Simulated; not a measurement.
Sr2Ag2P2H4C7IN: input and output of an SCF run

The cell (19 atoms) is Sr2Ag2P2H4C7IN as an unrelaxed stack of two materials.

Theory: DFT, PBE, PAW, plane waves, scalar-relativistic.

The input:

```yaml
crystal:
  lattice:
    - [4.430087, 0.002161, -0.007343]
    - [0.009906, -7.591968, -0.024324]
    - [-0.018646, 0.036081, 11.324496]
  atoms:
    - { symbol: P, position: [0.903717, 0.595719, 0.329362] }
    - { symbol: P, position: [0.395711, 0.095908, 0.194196] }
    - { symbol: Sr, position: [0.877618, 0.339763, 0.068178] }
    - { symbol: Sr, position: [0.875319, 0.855684, 0.070507] }
    - { symbol: Ag, position: [0.906239, 0.098421, 0.327591] }
    - { symbol: Ag, position: [0.419021, 0.600512, 0.187501] }
    - { symbol: I, position: [0.405465, 0.672841, 0.848278] }
    - { symbol: "N", position: [0.602389, 0.925316, 0.488491] }
    - { symbol: C, position: [0.185003, 0.474562, 0.754848] }
    - { symbol: C, position: [0.108318, 0.278265, 0.794467] }
    - { symbol: C, position: [0.117453, 0.527702, 0.648952] }
    - { symbol: H, position: [0.189437, 0.236898, 0.87504] }
    - { symbol: H, position: [0.168519, 0.691462, 0.624176] }
    - { symbol: C, position: [0.969388, 0.129413, 0.731374] }
    - { symbol: C, position: [0.954707, 0.394687, 0.582963] }
    - { symbol: H, position: [0.884399, 0.981706, 0.761767] }
    - { symbol: H, position: [0.87719, 0.439025, 0.50172] }
    - { symbol: C, position: [0.878691, 0.202109, 0.626332] }
    - { symbol: C, position: [0.719193, 0.046898, 0.551266] }
hamiltonian:
  xc: pbe
  pseudopotentials: { kind: paw }
basis:
  ecutwfc: 420
kpoints:
  mp_grid: { grid: [3, 2, 2] }
scf:
  occupations: { method: gaussian, width: 0.05 }
  lower_state_search: "off"
output:
  forces: true
  stress: true
```

The run was started with:
```sh
dft run input.yaml --threads 2 --pin off --max-ram 5120MiB --backend cpu --events-out ev --progress --plain --runs-dir out
```

Output (shortened):

```
Pseudopotentials: kind: paw
Pseudopotential: P, paw, valence charge 5, recommended cutoff 420 eV (normal), P.paw
Pseudopotential: Sr, paw, valence charge 10, recommended cutoff 420 eV (normal), Sr.paw
Pseudopotential: Ag, paw, valence charge 19, recommended cutoff 420 eV (normal), Ag.paw
Pseudopotential: I, paw, valence charge 17, recommended cutoff 420 eV (normal), I.paw
Pseudopotential: N, paw, valence charge 5, recommended cutoff 420 eV (normal), N.paw
Pseudopotential: C, paw, valence charge 4, recommended cutoff 420 eV (normal), C.paw
Pseudopotential: H, paw, valence charge 1, recommended cutoff 420 eV (normal), H.paw
Functional definition: PBE
Crystal: 19 atoms, lattice volume = 380.873 Å³
Basis set: ecut = 420 eV, 7467 PW (Γ), exchange–correlation on 60×108×160 points (8 copies of the dense FFT grid, shifted against one another)
Bands: 80, of which v1, the nominal top of the filled ones, is band 61 counted from 1 (60 counted from 0)
Symmetry: 1 space group operations
Space group: P1 (ITA 1), of the structure as read, at distance tolerance 7.2e-5 Å
k-points: 8 of 12 (time reversal used)
Non-local potential: P, projectors of the file, l = 0: 2, l = 1: 2, l = 2: 2
Non-local potential: Sr, projectors of the file, l = 0: 3, l = 1: 2, l = 2: 2
Non-local potential: Ag, projectors of the file, l = 0: 3, l = 1: 2, l = 2: 2, l = 3: 1
Non-local potential: I, projectors of the file, l = 0: 2, l = 1: 2, l = 2: 2, l = 3: 2
Non-local potential: N, projectors of the file, l = 0: 2, l = 1: 2, l = 2: 1
Non-local potential: C, projectors of the file, l = 0: 2, l = 1: 2, l = 2: 1
Non-local potential: H, projectors of the file, l = 0: 2, l = 1: 1
Initial density: superposition of atomic densities (neutral atoms: chi_scale 0, normalization atom), corrected by the library's trained network
Initial wavefunctions: pseudopotential atomic-orbital guess
Functional: x = pbe(κ = 0.804, μ = 0.2195149727645171), c = pbe(β = 0.06672455060314922)
SCF iter   1: F=—  HF=-33489.926283 eV  |F-HF|=—  |Δ(HF+E_count)|=         —  Δρ=1.18e-2  dr2=3.65e0  ethr=1.77e-3  ⟨swp⟩=10.6  Hψ=3564  notcnv=0  defer=38
preconditioner: auto → Resta (q_TF=auto, 2.257 Å⁻¹)  ε∞=4.0  [insulator: Δε(μ)=0.352 eV  Ē_g=10.565 eV  σ=0.050 eV  W_gap=1.00  n_scr=78 (ndim 8)  ℏωp=18.2 eV  f_vac=0.123  D(μ)=0.00/eV (n_scr^D=0)  ε∞_Penn≈4.0]
SCF iter   2: F=—  HF=-33490.296702 eV  |F-HF|=—  |Δ(HF+E_count)|=   3.70e-1  Δρ=2.86e-2  dr2=2.00e1  ethr=1.77e-3  ⟨swp⟩=3.0  Hψ=976  notcnv=0  defer=104  recentre
preconditioner: auto → LDOS  [insulator: Δε(μ)=0.053 eV  Ē_g=10.542 eV  σ=0.050 eV  W_gap=0.52  n_scr=78 (ndim 8)  ℏωp=18.2 eV  f_vac=0.123  D(μ)=9.16/eV (n_scr^D=60)  ε∞_Penn≈4.0  β→1.0]
SCF iter   3: F=—  HF=-33489.720036 eV  |F-HF|=—  |Δ(HF+E_count)|=   5.77e-1  Δρ=9.08e-3  dr2=2.37e0  ethr=1.77e-3  ⟨swp⟩=2.6  Hψ=813  notcnv=0  defer=45
SCF iter   4: F=—  HF=-33489.523295 eV  |F-HF|=—  |Δ(HF+E_count)|=   1.97e-1  Δρ=4.71e-3  dr2=1.81e-1  ethr=1.77e-3  ⟨swp⟩=2.1  Hψ=661  notcnv=0  defer=13
automatic band count: iteration 4 solves 71 bands in place of 80: the levels show a gap, and the empty bands left out lie too high to hold charge; the band table lists the bands solved (type scf.n_extra_bands for more)
SCF iter   5: F=—  HF=-33489.528802 eV  |F-HF|=—  |Δ(HF+E_count)|=   5.51e-3  Δρ=5.93e-3  dr2=8.60e-1  ethr=1.49e-4  ⟨swp⟩=5.9  Hψ=1497  notcnv=0  defer=89
automatic band count: iteration 5 solves 80 bands in place of 71: the levels no longer show a gap clear of their residuals, so the SCF keeps every band
SCF iter   6: F=—  HF=-33489.508820 eV  |F-HF|=—  |Δ(HF+E_count)|=   2.00e-2  Δρ=2.66e-3  dr2=1.66e-1  ethr=1.49e-4  ⟨swp⟩=1.6  Hψ=749  notcnv=0  defer=87
SCF iter   7: F=—  HF=-33489.502707 eV  |F-HF|=—  |Δ(HF+E_count)|=   6.11e-3  Δρ=4.51e-4  dr2=1.79e-3  ethr=1.36e-4  ⟨swp⟩=1.0  Hψ=553  notcnv=0  defer=87
SCF iter   8: F=—  HF=-33489.502745 eV  |F-HF|=—  |Δ(HF+E_count)|=   3.77e-5  Δρ=3.69e-4  dr2=2.35e-3  ethr=1.47e-6  ⟨swp⟩=2.0  Hψ=862  notcnv=0  defer=87
SCF iter   9: F=—  HF=-33489.502725 eV  |F-HF|=—  |Δ(HF+E_count)|=   1.99e-5  Δρ=2.97e-4  dr2=2.22e-3  ethr=1.47e-6  ⟨swp⟩=1.0  Hψ=553  notcnv=0  defer=87
SCF iter  10: F=—  HF=-33489.502646 eV  |F-HF|=—  |Δ(HF+E_count)|=   7.91e-5  Δρ=1.24e-4  dr2=1.12e-4  ethr=1.47e-6  ⟨swp⟩=1.0  Hψ=553  notcnv=0  defer=87
SCF iter  11: F=—  HF=-33489.502633 eV  |F-HF|=—  |Δ(HF+E_count)|=   1.22e-5  Δρ=8.29e-5  dr2=4.56e-5  ethr=9.17e-8  ⟨swp⟩=2.0  Hψ=634  notcnv=0  defer=87
SCF iter  12: F=—  HF=-33489.502487 eV  |F-HF|=—  |Δ(HF+E_count)|=   1.46e-4  Δρ=4.59e-5  dr2=1.09e-5  ethr=3.74e-8  ⟨swp⟩=2.0  Hψ=719  notcnv=0  defer=87
SCF iter  13: F=—  HF=-33489.502486 eV  |F-HF|=—  |Δ(HF+E_count)|=   1.24e-6  Δρ=2.41e-5  dr2=2.73e-6  ethr=8.96e-9  ⟨swp⟩=2.0  Hψ=923  notcnv=0  defer=87
SCF iter  14: F=—  HF=-33489.502486 eV  |F-HF|=—  |Δ(HF+E_count)|=   2.52e-7  Δρ=1.01e-5  dr2=6.16e-7  ethr=2.23e-9  ⟨swp⟩=2.0  Hψ=933  notcnv=0  defer=87
SCF iter  15: F=-33489.502486 eV  HF=-33489.502486 eV  |F-HF|=1.82e-8  |Δ(HF+E_count)|=   2.28e-9  Δρ=3.61e-6  dr2=7.34e-8  ethr=8.20e-11  ⟨swp⟩=4.2  Hψ=2602  notcnv=0
SCF 1 converged in 15 iterations: F = -33489.502486 eV  dr2 = 7.34e-8
  greatest PAW one-centre occupation: 1.000 electrons in one spin orbital (limit 2), on the Ag atom at site 5 (counted from 0), in its partial waves of l = 0
SCF converged after 15 iterations
Free energy (F): -33489.502486 eV
Harris-Foulkes:  -33489.502486 eV  (|F-HF|=1.82e-8)
Internal energy: -33489.488849 eV  (E = F + TS)
E sigma→0 (E₀):  -33489.495667 eV
Entropy (-TS):   -0.013636 eV (-0.718 meV/atom)
Fermi energy:    5.146666 eV
--- Per-component energies (eV) ---
  E_band       = -1761.593123
  E_kinetic    = 2648.947998
  E_local      = -14463.037626  (includes V_loc(G=0)·N_el)
  E_nonlocal   = 783.886761
  E_hartree    = 6114.552695
  E_xc         = -1379.881094
  E_vxc        = -1556.139401  (∫ρ·V_xc dr)
  E_paw        = -19971.422316  (= ΣΔE_a)
  E_vpaw       = -1404.350178  (= ΣTr[D̂ρ^β])
  E_aug_tail   = -0.004385  (compensation charges beyond the density's cutoff)
  E_ewald      = -7222.530881
  E_smearing   = -0.013636  (= −TS)
  E_closure    = 0.000000  (closes the sum)
  Σ components = -33489.502486   (vs F -33489.502486, Δ=0.00e0)
--- Forces (eV/Å), atoms counted from 1 ---
  atom   1  P      0.04363613    -0.07145438    -2.66404922
  atom   2  P     -0.20827584    -0.10808555    -1.12816375
  atom   3  Sr     0.06206698     0.33034889     1.15640971
  atom   4  Sr     0.33456060    -0.34088756     1.17277526
  atom   5  Ag     0.01635593     0.10661603    -0.79327568
  atom   6  Ag    -0.29398069     0.09578413     1.72252424
  atom   7  I      0.96442810    -1.09826861     1.82206863
  atom   8  N      2.84911714    -5.18694751     4.24468876
  atom   9  C     -0.53287510     6.21194953     3.78905276
  atom  10  C      0.11269528    -1.20696204    -1.08124075
  atom  11  C     -1.90635437    -1.61138835    -4.33739488
  atom  12  H      1.38138233     0.22427137     2.53979400
  atom  13  H     -0.84444613     3.86848678     0.04563040
  atom  14  C      0.16252655    -2.42082508     1.49326472
  atom  15  C      0.08719457     2.35394425     2.25809435
  atom  16  H      1.36439288    -2.95617563    -0.53652581
  atom  17  H     -1.00081166    -0.04640420    -2.16862710
  atom  18  C     -1.14923491     0.32196493    -4.26601105
  atom  19  C     -1.44235609     1.53401192    -3.26928318
  max |Σ_I F_I| component: 2.69e-4 eV/Å
--- Stress (GPa, compression-positive) ---
       -2.842099       5.545223       2.536859
        5.545223     -15.004366       0.655628
        2.536859       0.655628       2.751935
  P = ⅓ Tr σ = -5.0315 GPa (-50.315 kbar)
```

The run took 17 s on 2 threads of Arm Neoverse V1, on a shared host, peak memory 0.75 GiB.
